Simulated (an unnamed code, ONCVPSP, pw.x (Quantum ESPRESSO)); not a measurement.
# pw.x on diamond P: one setting changed

Potential: optimised norm-conserving Vanderbilt (ONCV), ONCVPSP 4.0.1.1 (patched build), PBE; core [Ne], reference 3s2 3p3; waves: 3s: rc 1.35 bohr, ncon 4, nbas 7, qcut 4.6 1/bohr, 2 projectors, debl 1.9 Ha; 3p: rc 1.90 bohr, ncon 3, nbas 8, qcut 4.8 1/bohr, 2 projectors, debl 1.4 Ha; d scattering state at 0.04 Ha: rc 1.90 bohr, ncon 5, nbas 8, qcut 4.5 1/bohr, 2 projectors, debl 2 Ha; local part: polynomial inside 1.00 bohr (lpopt 5, dvloc0 3 Ha); core correction: Teter function, fcfact 5, rcfact 1.55.

The reference run (k-mesh 8³, cutoffs 90/360 Ry, Fermi–Dirac 0.01 Ry, mixing_beta 0.4, conv_thr 1e-9, no spin) gives -0.58 GPa at 20.949 Å³/atom, where all-electron LAPW gives -0.21 GPa. This run, with its own iteration cap, changes input_dft to pbee, a wrong or extreme entry chosen on purpose.

```
&control
  calculation='scf', prefix='x', pseudo_dir='./', outdir='./tmp', tstress=.true., disk_io='none'
/
&system
  ibrav=0, nat=2, ntyp=1, ecutwfc=90, ecutrho=360, nbnd=12,
  occupations='smearing', smearing='fd', degauss=0.01, input_dft='pbee'
/
&electrons
  conv_thr=1e-09, mixing_beta=0.4, electron_maxstep=70
/
ATOMIC_SPECIES
P 1.0 P.UPF
CELL_PARAMETERS angstrom
  0.00000000 2.75668895 2.75668895
  2.75668895 0.00000000 2.75668895
  2.75668895 2.75668895 0.00000000
ATOMIC_POSITIONS crystal
P 0.0000 0.0000 0.0000
P 0.2500 0.2500 0.2500
K_POINTS automatic
8 8 8 0 0 0
```

```bash
pw.x < P.scf.in > P.scf.out
```

How does the run end?

It converges in 7 iterations; the free energy moves by +71.40 eV/atom and the pressure by +66.18 GPa. The name is a misspelling that pw.x reads only in part, so most of exchange and correlation is missing and the result is not meaningful.

```
Exchange-correlation= PBEE
     Message from routine setup:
     using ibrav=0 with symmetry is DISCOURAGED, use correct ibrav instead
     lattice parameter (alat)  =       7.3672  a.u.
     unit-cell volume          =     282.7417 (a.u.)^3
     number of electrons       =        10.00
     number of Kohn-Sham states=           12
     kinetic-energy cutoff     =      90.0000  Ry
     charge density cutoff     =     360.0000  Ry
     scf convergence threshold =      1.0E-09
     Exchange-correlation= PBEE
     number of k points=    29  Fermi-Dirac smearing, width (Ry)=  0.0100
     iteration #  1     ecut=    90.00 Ry     beta= 0.40
     total energy              =     -19.35576113 Ry
     estimated scf accuracy    <       0.24354541 Ry
     iteration #  2     ecut=    90.00 Ry     beta= 0.40
     total energy              =     -19.36734328 Ry
     estimated scf accuracy    <       0.02322467 Ry
     iteration #  3     ecut=    90.00 Ry     beta= 0.40
     total energy              =     -19.37243131 Ry
     estimated scf accuracy    <       0.00090682 Ry
     iteration #  4     ecut=    90.00 Ry     beta= 0.40
     total energy              =     -19.37256879 Ry
     estimated scf accuracy    <       0.00001801 Ry
     iteration #  5     ecut=    90.00 Ry     beta= 0.40
     total energy              =     -19.37257513 Ry
     estimated scf accuracy    <       0.00000016 Ry
     iteration #  6     ecut=    90.00 Ry     beta= 0.40
     total energy              =     -19.37257524 Ry
     estimated scf accuracy    <       0.00000002 Ry
     iteration #  7     ecut=    90.00 Ry     beta= 0.40
     the Fermi energy is    17.4912 ev
!    total energy              =     -19.37257525 Ry
     estimated scf accuracy    <          2.2E-10 Ry
     smearing contrib. (-TS)   =      -0.00627537 Ry
     The total energy is F=E-TS. E is the sum of the following terms:
     one-electron contribution =       4.85362583 Ry
     hartree contribution      =       1.67620629 Ry
     xc contribution           =      -0.04473185 Ry
     ewald contribution        =     -25.85140014 Ry
     convergence has been achieved in   7 iterations
          total   stress  (Ry/bohr**3)                   (kbar)     P=      655.99
     Message from routine punch:
     Nothing written, as per user request (disk_io='none')
```

The run took about 35 s on one core of a shared host (Neoverse-N1, 64 threads, 124 GiB, load 53).

The version of Quantum ESPRESSO was 7.5.
